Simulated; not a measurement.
Method: DFT PBE, scalar-relativistic, plane waves, PAW. All cells share a 420 eV cutoff and Γ-centred k meshes spaced at most about 0.3 Å⁻¹ (about 0.25 or finer for metals, 2π included). No spin polarisation.

These are static total energies at zero pressure.

Two relaxed structures of Ca3Si2N:

A.

```xyz
6
Lattice="0.0000 5.0984 7.5337 2.4699 0.0000 7.5337 2.4699 5.0984 0.0000" Properties=species:S:1:pos:R:3 pbc="T T T"
Ca    2.4699    5.0984    5.3177
Ca    2.4699    5.0984    9.7496
Ca    0.0000    0.0000    0.0000
Si    1.2349    2.5492    0.0000
Si    1.2349    2.5492    7.5337
N     2.4699    5.0984    7.5337
```

B.

```xyz
6
Lattice="3.8756 0.0000 0.0000 0.0000 3.8756 0.0000 0.0000 0.0000 8.9410" Properties=species:S:1:pos:R:3 pbc="T T T"
Ca    1.9378    1.9378    0.0000
Ca    0.0000    1.9378    3.2215
Ca    1.9378    0.0000    5.7195
Si    0.0000    1.9378    6.6895
Si    1.9378    0.0000    2.2515
N     0.0000    0.0000    0.0000
```

Problem. Which would you expect to be lower, and how large is the difference?

Solution. B is lower, by 22 meV/atom. A has space group Fmmm (No. 69), 31.6 Å³/atom and no gap on its mesh; B has space group P-4m2 (No. 115), 22.4 Å³/atom and no gap. A holds Si–Si chains (shortest 2.47 Å); in B the shortest Si–Si distance is 3.88 Å. The denser one is the lower, and pressure would at first widen the difference. Even the lower one lies +0.22 eV/atom against the reference forms of the elements (uncorrected), so neither is stable at this level. In A, around Ca on a site of symmetry mm2 lies 1 N at 2.22 Å; Si has 2 Si at 2.47 Å, 2 Ca at 2.83 Å and 2 N at 2.83 Å; around N lie 2 Ca at 2.22 Å, 2 Ca at 2.47 Å and 4 Si at 2.83 Å; 1 more site not described. In B, Ca on a site of symmetry -4m2 is surrounded by 4 N at 2.74 Å and 4 Si at 2.97 Å; around Si lie 6 Ca at 2.91–2.97 Å and 2 N at 2.97 Å; N is surrounded by 4 Ca at 2.74 Å and 4 Si at 2.97 Å; 1 more site not described. Both come from invented guesses. The lowest form computed isn't among them: it has space group P4mm (No. 99), 29.3 Å³/atom and lies 0.32 eV/atom below the best shown.

The k mesh leaves some 4 meV/atom of noise in the energy of each metallic cell. A magnetic state wasn't ruled out in cells without spin, among them Fmmm, P-4m2. Cells relaxed within their symmetry can be saddle points. Some candidate types were left out of the draw beforehand, so a known form may be missing.
